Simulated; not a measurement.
Computed with an electronic-structure code, DFT PBE, scalar-relativistic, plane waves, PAW. All cells share a 420 eV cutoff and Γ-centred k meshes spaced at most about 0.3 Å⁻¹ (about 0.25 or finer for metals, 2π included). No spin polarisation.

These are static total energies at zero pressure.

**Question.** Order these relaxed structures of Zn₂GeO₃ by energy, lowest first, with the energy over the lowest of them.
A.

Space group P-4m2 (No. 115). a = 3.020 Å, b = 3.020 Å, c = 8.909 Å, α = 90.00°, β = 90.00°, γ = 90.00°
| atom | site | symmetry | x | y | z |
| --- | --- | --- | --- | --- | --- |
| Zn | 2g | 2mm. | 0.0000 | 0.5000 | 0.6181 |
| Ge | 1a | -4m2 | 0.0000 | 0.0000 | 0.0000 |
| O | 1b | -4m2 | 0.5000 | 0.5000 | 0.0000 |
| O | 2g | 2mm. | 0.0000 | 0.5000 | 0.3745 |

B.

Space group R-3m:H (No. 166). a = 5.614 Å, b = 5.614 Å, c = 7.629 Å, α = 90.00°, β = 90.00°, γ = 120.00°
| atom | site | symmetry | x | y | z |
| --- | --- | --- | --- | --- | --- |
| Zn | 6c | 3m | 0.3333 | 0.6667 | 0.3168 |
| Ge | 3a | -3m | 0.0000 | 0.0000 | 0.0000 |
| O | 9d | .2/m | 0.3333 | 0.1667 | 0.1667 |

C.

Space group P6/mmm (No. 191). a = 5.487 Å, b = 5.487 Å, c = 2.742 Å, α = 90.00°, β = 90.00°, γ = 120.00°
| atom | site | symmetry | x | y | z |
| --- | --- | --- | --- | --- | --- |
| Zn | 2c | -6m2 | 0.3333 | 0.6667 | 0.0000 |
| Ge | 1a | 6/mmm | 0.0000 | 0.0000 | 0.0000 |
| O | 3g | mmm | 0.5000 | 0.0000 | 0.5000 |

**Answer.** A (0 meV/atom), B (114 meV/atom), C (327 meV/atom). Counting O atoms around Ge and Zn (those within 1.25 times the shortest such distance or 1.15 times the sum of covalent radii; the shortest distance is added where it is long for a bond): A has Zn 5, Ge 4; B has Zn 3, Ge 6; C has Zn 6, Ge 12 from 3.1 Å. All come from invented guesses.

No dispersion correction is applied, so the spacing and binding between layers, chains or molecules are poorly described (P-4m2), and this can change margins and order among such cells. Cells relaxed within their symmetry can be saddle points. Some candidate types were left out of the draw beforehand, so a known form may be missing.
